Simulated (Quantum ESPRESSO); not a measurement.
# KCl (Sylvite): phonons by linear response, part 4 of 5

Wanted: phonon bands, density of states and zone-centre response of KCl (Sylvite).

Quantum ESPRESSO 7.5; DFT LDA, scalar-relativistic, plane waves, PseudoDojo norm-conserving pseudopotentials.

So far. Step 12 (Modes along a direction of q (1 0 0)): The field moves one mode, from 162 to 222 cm⁻¹; the others stay. Step 14 (A changed mass): The top of the path falls from 222 to 191 cm⁻¹, a ratio of 0.86; a mode of that atom alone would give 0.71.

## 16. Linear response at Γ, volume × 0.97

ph.in reads:

```
phonons
&inputph
   prefix = 'x'
   outdir = './tmp'
   fildyn = 's.dyn'
   tr2_ph = 1.0d-18
   epsil = .true.
/
0.000000000000 0.000000000000 0.000000000000
```

The run is started by

```sh
> OMP_NUM_THREADS=1 mpirun -n 4 ph.x -nk 4 -in ph.in > ph.out
```

Output:

```text
[banners, grids, parts of the stress and lines that vanish by symmetry left out]
[banner, memory and clock lines left out]
Program PHONON v.7.5

     ./tmp/x.save/

     IMPORTANT: XC functional enforced from input :
     Exchange-correlation= PW
                           (   1   4   0   0   0   0   0)
     Any further DFT definition will be discarded
     Please, verify this is what you really want

     G-vector sticks info

     Reading collected, re-writing distributed wavefunctions in ./tmp/

     Number and degeneracy of irreps per q-point
       N         xq(1)         xq(2)         xq(3)   N irreps
       1   0.000000000   0.000000000   0.000000000       2
        3   3

     Calculation of q =    0.0000000   0.0000000   0.0000000

     phonons

     bravais-lattice index     =            2
     lattice parameter (alat)  =      11.3642  a.u.
     unit-cell volume          =     366.9110 (a.u.)^3
     number of atoms/cell      =            2
     number of atomic types    =            2
     kinetic-energy cut-off    =      79.0000  Ry
     charge density cut-off    =     316.0000  Ry
     convergence threshold     =      1.0E-18
     beta                      =       0.7000
     number of iterations used =            4
     Exchange-correlation= PW
                           (   1   4   0   0   0   0   0)

     celldm(1)=   11.36424  celldm(2)=    0.00000  celldm(3)=    0.00000
     celldm(4)=    0.00000  celldm(5)=    0.00000  celldm(6)=    0.00000

     crystal axes: (cart. coord. in units of alat)
               a(1) = ( -0.5000  0.0000  0.5000 )
               a(2) = (  0.0000  0.5000  0.5000 )
               a(3) = ( -0.5000  0.5000  0.0000 )

     reciprocal axes: (cart. coord. in units 2 pi/alat)
               b(1) = ( -1.0000 -1.0000  1.0000 )
               b(2) = (  1.0000  1.0000  1.0000 )
               b(3) = ( -1.0000  1.0000 -1.0000 )

     Atoms inside the unit cell:

     Cartesian axes

     site n.  atom      mass           positions (alat units)
        1  K      39.0983   tau(    1) = (    0.00000    0.00000    0.00000  )
        2  Cl     35.4500   tau(    2) = (   -0.50000    0.50000    0.50000  )

     Computing dynamical matrix for
                    q = (   0.0000000   0.0000000   0.0000000 )

     49 Sym.Ops. (with q -> -q+G )

     G cutoff = 1033.7316  (  34717 G-vectors)     FFT grid: ( 45, 45, 45)
     number of k points=    29
                       cart. coord. in units 2pi/alat
        k(    1) = (   0.0000000   0.0000000   0.0000000), wk =   0.0039062
        k(    2) = (  -0.1250000   0.1250000  -0.1250000), wk =   0.0312500
        k(    3) = (  -0.2500000   0.2500000  -0.2500000), wk =   0.0312500
        [... further k-points left out ...]

     PseudoPot. # 1 for K  read from file:
     ./pseudo/K.upf
     Pseudo is Norm-conserving + core correction, Zval =  9.0
     Using radial grid of 2170 points,  6 beta functions with:
                l(1) =   0
                l(2) =   0
                l(3) =   1
                l(4) =   1
                l(5) =   2
                l(6) =   2

     PseudoPot. # 2 for Cl read from file:
     ./pseudo/Cl.upf
     Pseudo is Norm-conserving + core correction, Zval =  7.0
     Using radial grid of 1016 points,  6 beta functions with:
                l(1) =   0
                l(2) =   0
                l(3) =   1
                l(4) =   1
                l(5) =   2
                l(6) =   2

     Mode symmetry, O_h (m-3m)  point group:

     Electric field:
     Dielectric constant
     Born effective charges as d Force / d E

     Atomic displacements:
     There are    2 irreducible representations

     Representation     1      3 modes -  To be done

     Representation     2      3 modes -  To be done

     Alpha used in Ewald sum =   2.8000

     Electric Fields Calculation

      iter #   1   av.it.:   6.0
      thresh= 1.000E-02 alpha_mix =  0.700 |ddv_scf|^2 =  4.750E-08

      iter #   2   av.it.:  12.3
      thresh= 2.180E-05 alpha_mix =  0.700 |ddv_scf|^2 =  6.550E-09

      iter #   3   av.it.:  11.7
      thresh= 8.093E-06 alpha_mix =  0.700 |ddv_scf|^2 =  4.957E-11

      iter #   4   av.it.:  11.7
      thresh= 7.041E-07 alpha_mix =  0.700 |ddv_scf|^2 =  5.593E-12

      iter #   5   av.it.:  11.6
      thresh= 2.365E-07 alpha_mix =  0.700 |ddv_scf|^2 =  1.364E-13

      iter #   6   av.it.:  11.6
      thresh= 3.693E-08 alpha_mix =  0.700 |ddv_scf|^2 =  1.365E-16

      iter #   7   av.it.:  11.8
      thresh= 1.168E-09 alpha_mix =  0.700 |ddv_scf|^2 =  1.217E-17

      iter #   8   av.it.:  11.6
      thresh= 3.489E-10 alpha_mix =  0.700 |ddv_scf|^2 =  2.837E-20

     End of electric fields calculation

          Dielectric constant in cartesian axis

          (       2.547035820       0.000000000      -0.000000000 )
          (       0.000000000       2.547035820       0.000000000 )
          (      -0.000000000       0.000000000       2.547035820 )

          Effective charges (d Force / dE) in cartesian axis without acoustic sum rule applied (asr)

           atom    1  K     Mean Z*:        1.10561
      Ex  (        1.10561        0.00000       -0.00000 )
      Ey  (        0.00000        1.10561       -0.00000 )
      Ez  (        0.00000       -0.00000        1.10561 )
           atom    2  Cl    Mean Z*:       -1.10618
      Ex  (       -1.10618       -0.00000        0.00000 )
      Ey  (        0.00000       -1.10618        0.00000 )
      Ez  (       -0.00000       -0.00000       -1.10618 )

          Effective charges Sum: Mean:       -0.00057
             -0.00057        0.00000        0.00000
              0.00000       -0.00057       -0.00000
             -0.00000       -0.00000       -0.00057

          Effective charges (d Force / dE) in cartesian axis with asr applied:
           atom    1  K     Mean Z*:        1.10589
      E*x (        1.10589        0.00000       -0.00000 )
      E*y (        0.00000        1.10589       -0.00000 )
      E*z (        0.00000       -0.00000        1.10589 )
           atom    2  Cl    Mean Z*:       -1.10589
      E*x (       -1.10589       -0.00000        0.00000 )
      E*y (       -0.00000       -1.10589        0.00000 )
      E*z (       -0.00000        0.00000       -1.10589 )

     Representation #   1 modes #   1   2   3

     Self-consistent Calculation

      iter #   1   av.it.:   6.1
      thresh= 1.000E-02 alpha_mix =  0.700 |ddv_scf|^2 =  2.389E-07

      iter #   2   av.it.:  11.9
      thresh= 4.888E-05 alpha_mix =  0.700 |ddv_scf|^2 =  4.031E-08

      iter #   3   av.it.:  11.9
      thresh= 2.008E-05 alpha_mix =  0.700 |ddv_scf|^2 =  3.710E-10

      iter #   4   av.it.:  12.0
      thresh= 1.926E-06 alpha_mix =  0.700 |ddv_scf|^2 =  1.640E-11

      iter #   5   av.it.:  11.9
      thresh= 4.050E-07 alpha_mix =  0.700 |ddv_scf|^2 =  4.309E-13

      iter #   6   av.it.:  11.9
      thresh= 6.564E-08 alpha_mix =  0.700 |ddv_scf|^2 =  1.233E-15

[...]
End of self-consistent calculation

     Convergence has been achieved

     Representation #   2 modes #   4   5   6

     Self-consistent Calculation

[...]
iter #   2   av.it.:  12.1
      thresh= 7.386E-05 alpha_mix =  0.700 |ddv_scf|^2 =  9.269E-08

      iter #   3   av.it.:  12.0
      thresh= 3.044E-05 alpha_mix =  0.700 |ddv_scf|^2 =  9.255E-10

      iter #   4   av.it.:  11.9
      thresh= 3.042E-06 alpha_mix =  0.700 |ddv_scf|^2 =  3.664E-11

      iter #   5   av.it.:  12.0
      thresh= 6.053E-07 alpha_mix =  0.700 |ddv_scf|^2 =  4.284E-13

      iter #   6   av.it.:  11.9
      thresh= 6.545E-08 alpha_mix =  0.700 |ddv_scf|^2 =  9.613E-16

      iter #   7   av.it.:  11.9
      thresh= 3.100E-09 alpha_mix =  0.700 |ddv_scf|^2 =  4.228E-17

      iter #   8   av.it.:  12.0
      thresh= 6.502E-10 alpha_mix =  0.700 |ddv_scf|^2 =  3.685E-20

     End of self-consistent calculation

     Convergence has been achieved

     Number of q in the star =    1
     List of q in the star:
          1   0.000000000   0.000000000   0.000000000

          Dielectric constant in cartesian axis

          (       2.547035820       0.000000000      -0.000000000 )
          (       0.000000000       2.547035820       0.000000000 )
          (      -0.000000000       0.000000000       2.547035820 )

          Effective charges (d Force / dE) in cartesian axis without acoustic sum rule applied (asr)

           atom    1  K     Mean Z*:        1.10561
      Ex  (        1.10561        0.00000       -0.00000 )
      Ey  (        0.00000        1.10561       -0.00000 )
      Ez  (        0.00000       -0.00000        1.10561 )
           atom    2  Cl    Mean Z*:       -1.10618
      Ex  (       -1.10618       -0.00000        0.00000 )
      Ey  (        0.00000       -1.10618        0.00000 )
      Ez  (       -0.00000       -0.00000       -1.10618 )

          Effective charges Sum: Mean:       -0.00057
             -0.00057        0.00000        0.00000
              0.00000       -0.00057       -0.00000
             -0.00000       -0.00000       -0.00057

          Effective charges (d Force / dE) in cartesian axis with asr applied:
           atom    1  K     Mean Z*:        1.10589
      E*x (        1.10589        0.00000       -0.00000 )
      E*y (        0.00000        1.10589       -0.00000 )
      E*z (        0.00000       -0.00000        1.10589 )
           atom    2  Cl    Mean Z*:       -1.10589
      E*x (       -1.10589       -0.00000        0.00000 )
      E*y (       -0.00000       -1.10589        0.00000 )
      E*z (       -0.00000        0.00000       -1.10589 )

     Diagonalizing the dynamical matrix

     q = (    0.000000000   0.000000000   0.000000000 )

 **************************************************************************
     freq (    1) =      -0.030875 [THz] =      -1.029872 [cm-1]
     freq (    2) =      -0.030875 [THz] =      -1.029872 [cm-1]
     freq (    3) =      -0.030875 [THz] =      -1.029872 [cm-1]
     freq (    4) =       5.185142 [THz] =     172.957723 [cm-1]
     freq (    5) =       5.185142 [THz] =     172.957723 [cm-1]
     freq (    6) =       5.185142 [THz] =     172.957723 [cm-1]
 **************************************************************************

     Mode symmetry, O_h (m-3m)  point group:

     freq (   1-   3) =         -1.0  [cm-1]   --> T_1u G_15  G_4- I
     freq (   4-   6) =        173.0  [cm-1]   --> T_1u G_15  G_4- I
```

It took 2.4 min on 4 MPI ranks of Arm Neoverse V1, shared host; 9.6 min of CPU time.

This step gave:

| Quantity | Value |
| --- | --- |
| miss of the charge sum rule | 5.70e-4 e |
| largest acoustic frequency at the zone centre before the sum rule | -1.03 cm⁻¹ |
| highest optical zone-centre mode (no LO-TO term) | 173.0 cm⁻¹ |
| lowest optical zone-centre mode | 173.0 cm⁻¹ |
| mean high-frequency dielectric constant | 2.547 |
| largest Born charge in size (third of the trace) | 1.106 e |

Born charge (rows field, columns displacement), before the sum rule (e), principal values of the symmetric part by kind of site:

```
atom  atoms with these values    low  middle   high   mean
  K1                        1   1.11    1.11   1.11   1.11
 Cl2                        1  -1.11   -1.11  -1.11  -1.11
```

In full for Cl2:

```
-1.11  0.00  0.00
 0.00 -1.11  0.00
 0.00  0.00 -1.11
```

High-frequency dielectric tensor:

```
2.55 0.00 0.00
0.00 2.55 0.00
0.00 0.00 2.55
```

The highest optical mode without the LO-TO term lies at 173.0 cm⁻¹.

## 17. Ground state, volume × 1.03

scf.in reads:

```
&control
   calculation = 'scf'
   prefix = 'x'
   outdir = './tmp'
   pseudo_dir = './pseudo'
   tprnfor = .true.
   tstress = .true.
/
&system
   ibrav = 2
   celldm(1) = 11.59387808
   nat = 2
   ntyp = 2
   ecutwfc = 79.0
   occupations = 'fixed'
   nbnd = 10
/
&electrons
   conv_thr = 1.0d-12
   mixing_beta = 0.7
   electron_maxstep = 100
/
ATOMIC_SPECIES
 K      39.0983  K.upf
 Cl     35.4500  Cl.upf
ATOMIC_POSITIONS crystal
 K      0.000000000   0.000000000   0.000000000
 Cl     0.500000000   0.500000000   0.500000000
K_POINTS automatic
 8 8 8 0 0 0
```

The run is started by

```sh
> OMP_NUM_THREADS=1 mpirun -n 4 pw.x -nk 4 -in scf.in > scf.out
```

Output:

```text
[banners, grids, parts of the stress and lines that vanish by symmetry left out]
[banner, memory and clock lines left out]
Program PWSCF v.7.5

[...]
kinetic-energy cutoff     =      79.0000  Ry
     charge density cutoff     =     316.0000  Ry
     scf convergence threshold =      1.0E-12
[...]
Exchange-correlation= SLA  PW   NOGX NOGC
                           (   1   4   0   0   0   0   0)
[...]
48 Sym. Ops., with inversion, found
[...]
number of k points=    29
[...]
End of self-consistent calculation
[...]
highest occupied, lowest unoccupied level (ev):     1.1792    6.1860
!    total energy              =     -92.93298351 Ry
[...]
convergence has been achieved in  10 iterations
[...]
atom    1 type  1   force =     0.00000000    0.00000000    0.00000000
     atom    2 type  2   force =     0.00000000   -0.00000000    0.00000000
     Total force =     0.000000     Total SCF correction =     0.000000
[...]
total   stress  (Ry/bohr**3)                   (kbar)     P=       -6.68
[...]
XML data file, charge density, pseudopotentials, collected wavefunctions
```

Run time: 9.4 s. Hardware: 4 MPI ranks; 37 s of CPU time.

This step gave:

```
volume per atom   : 28.87 Å³
pressure          : -0.6680 GPa
gap on the k-mesh : 5.007 eV
```

(Continued in part 5 of 5.)

[Host names and launcher messages were left out of these logs when they were recorded.]

[Logs are printed without paths, hosts, clocks, repeated set-up lines and the standing remarks that a program may print on its own settings, such as how far it seeks lower states.]

[Hosts, paths, dates, database ids (printed as entryN), source tags and the programs' standing remarks are cut or masked in the printed files.]
